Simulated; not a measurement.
This InGaP2 structure is the end of a relaxation. The cell was found from a structure generator's guess, not taken from experiment.

Theory: DFT PBE, scalar-relativistic, plane waves, PAW. Cutoff 420 eV, Γ-centred mesh, Gaussian smearing, no spin polarisation.

```
CELL_PARAMETERS angstrom
4.04144 0.00000 0.00000
-2.02072 3.49999 0.00000
0.00000 0.00000 6.68134
ATOMIC_POSITIONS crystal
In 0.33333 0.66667 0.00232
Ga 0.66667 0.33333 0.50086
P 0.66667 0.33333 0.85827
P 0.33333 0.66667 0.38856
```

Formation energies are uncorrected and refer to the elements' standard structures at the same level. The references include black phosphorus.

(1) Find its symmetry and describe it.

(2) What is its formation energy per atom?

(3) Is it a metal?

Results:

(1) P3m1 (No. 156), with In and Ga ordered on wurtzite sites. Conventional cell: a = 4.041 Å, c = 6.681 Å. In is surrounded by 4 P at 2.52–2.58 Å; around Ga lie 4 P at 2.39–2.45 Å; P on its first site is surrounded by 1 Ga at 2.39 Å and 3 In at 2.52 Å; P on its second site is surrounded by 3 Ga at 2.45 Å and 1 In at 2.58 Å.

(2) −0.294 eV/atom.

(3) No, the gap on the 12×12×6 mesh is 0.50 eV.

The last run used a 12×12×6 mesh (in the run's order of axes) for its 4-atom cell and Gaussian smearing of 0.02 eV. Kohn–Sham gaps at this level usually fall short of measured ones. The reference form of P is held partly by dispersion forces, which this level lacks. A structure relaxed within its symmetry needn't be a true minimum. Another cell of InGaP2 relaxed alike, in P-4m2, lies 19 meV/atom lower, so this cell isn't the stable form at this level.

Wall time of the runs with 4 atoms in the input, where recorded: PBE single point, 4.8 s; PBE cell relaxation (3 runs), 26 to 69 s each. They ran on one thread of AMD EPYC 7R43 (Zen 3). Launch command: `dft run input.yaml --threads 1 --pin off --max-ram 2560MiB --backend cpu --events-out ev --progress --plain --runs-dir out`. Each time covers all that its run computed. The hosts were shared, so the times are rough. The program was a development build.
